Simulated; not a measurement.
# BiS in the CsCl-type structure

Level of theory: DFT, PBE, scalar-relativistic, no spin polarisation; plane waves to 420 eV with PAW datasets, Γ-centred 10×10×10 mesh, 0.05 eV Gaussian smearing. The datasets are the program's generated set soft_2.

```
Bi S
1.0
     3.57983    0.00000    0.00000
     0.00000    3.57983    0.00000
     0.00000    0.00000    3.57983
Bi S
1 1
Direct
  0.00000 0.00000 0.00000
  0.50000 0.50000 0.50000
```

The cell came from substitution into a structure type; whether the compound takes it is for experiment to say.

The geometry was relaxed with PBE and stays fixed; the gap of the first row includes a band path, the others are on their meshes. A negative pressure means that the level wants a smaller cell.

| level | k-mesh | gap (eV) | P (GPa) | rough cost (core-min) |
| --- | --- | --- | --- | --- |
| PBE | 10×10×10 | metal | 0.0 | – |
| r²SCAN | 10×10×10, 500 eV | metal | -0.8 | 0.06 |
| PBE with spin–orbit coupling | 10×10×10 | metal | 1.2 | 0.14 |
| LDA | 10×10×10 | metal | -5.3 | 0.028 |

Task: And under PBEsol (10×10×10): gap, pressure?

Result: Gap zero (metallic), pressure -3.7 GPa; cost about 1.4 core-seconds.

**Reading the ladder.**

To first order a pressure P at this geometry moves the equilibrium volume by ΔV/V ≈ P/B0, with B0 = 73 GPa from PBE's equation of state: PBE with spin–orbit coupling 1.20/73.3 = +1.6 %, about 23.3 Å³/atom; r²SCAN −0.85/73.3 = −1.2 %, about 22.7 Å³/atom; PBEsol −3.69/73.3 = −5.0 %, about 21.8 Å³/atom; LDA −5.27/73.3 = −7.2 %, about 21.3 Å³/atom (from 22.94). These are estimates, not relaxations, and those over 6 % overshoot where the cell shrinks, since it stiffens.

The pressures rise from LDA over PBEsol to PBE. The gradient terms favour an uneven density and so weaken the binding; PBEsol's are smaller than PBE's, and LDA has none.

The cell is a metal with an odd number of electrons, and spin polarisation wasn't tried.

Pressures are a third of the stress tensor's trace; costs are rough, on shared cores (Intel(R) Xeon(R) 6975P-C (Granite Rapids)).
